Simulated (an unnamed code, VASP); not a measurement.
PbS2: VASP beside the unnamed code

```xyz
3
Lattice="1.9156 1.1060 5.4057 -1.9156 1.1060 5.4057 0.0000 -2.2120 5.4057" Properties=species:S:1:pos:R:3 pbc="T T T"
Pb    0.0000    0.0000   -0.0201
S     0.0000    0.0000    7.0999
S     0.0000    0.0000    3.7315
```

Alike in both runs: task single point; functional HSE06; k mesh 4 × 4 × 4; occupations gaussian, width 0.5 eV; no spin polarisation.

|  | VASP | unnamed code |
| --- | --- | --- |
| version | VASP 6.6.1 | unnamed code |
| potentials or method | VASP PAW PBE potentials, release 64 (Pb_d, S) | plane waves |
| plane-wave cutoff (eV) | 520 | 420 |
| valence electrons in the cell | 26 | 26 |

The unnamed code gave:

| Quantity | Value |
| --- | --- |
| pressure (GPa) | -0.2 |
| largest component of the traceless stress (GPa) | 1.71 |
| rms of the force components (eV/Å) | 0.097 |

Problem. What did VASP give for the same quantities?

Solution. Pressure (GPa): -0.3; largest component of the traceless stress (GPa): 1.73; rms of the force components (eV/Å): 0.096.

Atom by atom the forces differ by 0.001 eV/Å (rms over components). The unnamed code warned: «filled_band_counts_differ_across_k_points».

Caveats: the k mesh is coarse (spacing up to 0.48 Å⁻¹), so the values aren't converged, least of all with exact exchange; the PAW data sets were made with another functional, which shifts forces and pressure a little (VASP). Spin-orbit coupling is left out, which matters for the levels of Pb.

Cost of the runs:

|  | VASP | unnamed code |
| --- | --- | --- |
| wall time | not given | 16 s |
| run on | 1 core | 4 threads |
| processor | AMD EPYC 9R45 (Zen 5) | not recorded |
| launch command | `mpirun -np 1 vasp_std > vasp.out` | `dft run input.yaml --threads 4 --pin off --max-ram 3686MiB --backend cpu --events-out ev --progress --plain --runs-dir out` |

Each run was timed once on a host shared with other jobs, which can slow it. A time includes anything else that the run computed. The unnamed code was a development build. These times show the scale of the cost.
